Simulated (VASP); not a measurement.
Set up this calculation in VASP 6.6.1, as the native input.

```yaml
Task: relaxation of cell and atoms
Functional: PBE
Potentials_or_basis: VASP PAW PBE potentials, release 64 (Rh_pv)
Cutoff: 520 eV
k_mesh: 20 × 20 × 3
Occupations: methfessel-paxton, width 0.1 eV
Spin: no spin polarisation
Dipole_correction: no
Further_INCAR_settings: ALGO = Fast; EDIFF = 1e-07; IBRION = 2; EDIFFG = -0.01; NSW = 90; ISIF = 3
```

The structure of Rh (an interface model) lies in POSCAR:

```
Rh
1.0
    2.7076391100      0.0000000000      0.0000000000
   -1.3538195600      2.3448842800      0.0000000000
    0.0000000000      0.0000000000     37.5832234100
Rh
17
Direct
    0.0000000000      0.0000000000      0.0000000000
    0.3333330000      0.6666670000      0.0588235400
    0.6666670000      0.3333330000      0.1176470700
    0.0000000000      0.0000000000      0.1764706100
    0.3333330000      0.6666670000      0.2352941400
    0.6666670000      0.3333330000      0.2941176800
    0.0000000000      0.0000000000      0.3529412100
    0.3333330000      0.6666670000      0.4117647500
    0.6666670000      0.3333330000      0.4705882900
    0.0000000000      0.0000000000      0.5294118200
    0.3333330000      0.6666670000      0.5882353600
    0.6666670000      0.3333330000      0.6470588900
    0.0000000000      0.0000000000      0.7058824300
    0.3333330000      0.6666670000      0.7647059600
    0.6666670000      0.3333330000      0.8235295000
    0.0000000000      0.0000000000      0.8823530400
    0.3333330000      0.6666670000      0.9411765700
```

The cell was built by a generator and needn't be a form met in nature.

These files were run (other wordings do the same):

INCAR

```
SYSTEM = Rh
  PREC = Accurate
  ENCUT = 520
  EDIFF = 1E-7
  ISMEAR = 1
  SIGMA = 0.1
  LREAL = .False.
  LASPH = .True.
  NELM = 120
  ALGO = Fast
  ISIF = 3
  LWAVE = .False.
  LCHARG = .False.
  GGA = PE
  IBRION = 2
  NSW = 90
  EDIFFG = -0.01
  LATTICE_CONSTRAINTS = .FALSE. .FALSE. .TRUE.
  KPAR = 4
```

KPOINTS

```
Automatic mesh
0
Gamma
  20 20 3
  0 0 0
```

Potentials or basis: VASP PAW PBE potentials, release 64 (Rh_pv).

Run with:

```bash
$ cat potpaw_PBE.64/Rh_pv/POTCAR > POTCAR
$ mpirun -np 4 vasp_std > vasp.out
```

It gave:

```
Relaxed volume                         : 14.04 Å³/atom
Relaxed cell                           : a = 2.708 Å, b = 2.708 Å, c = 37.602 Å, α = 90.00°, β = 90.00°, γ = 120.00°
Space group after relaxing (to 0.05 Å) : P-3m1 (No. 164)
Energy gained by relaxing              : 0.1 meV/atom
Ionic steps                            : 7
Pressure after relaxing                : 0.1 GPa
Largest force after relaxing           : 0.008 eV/Å
```

Run time: 3.1 h on 4 MPI ranks on Intel(R) Xeon(R) Platinum 8375C CPU @ 2.90GHz (Ice Lake) (shared host), peak memory 2.4 GiB a rank.
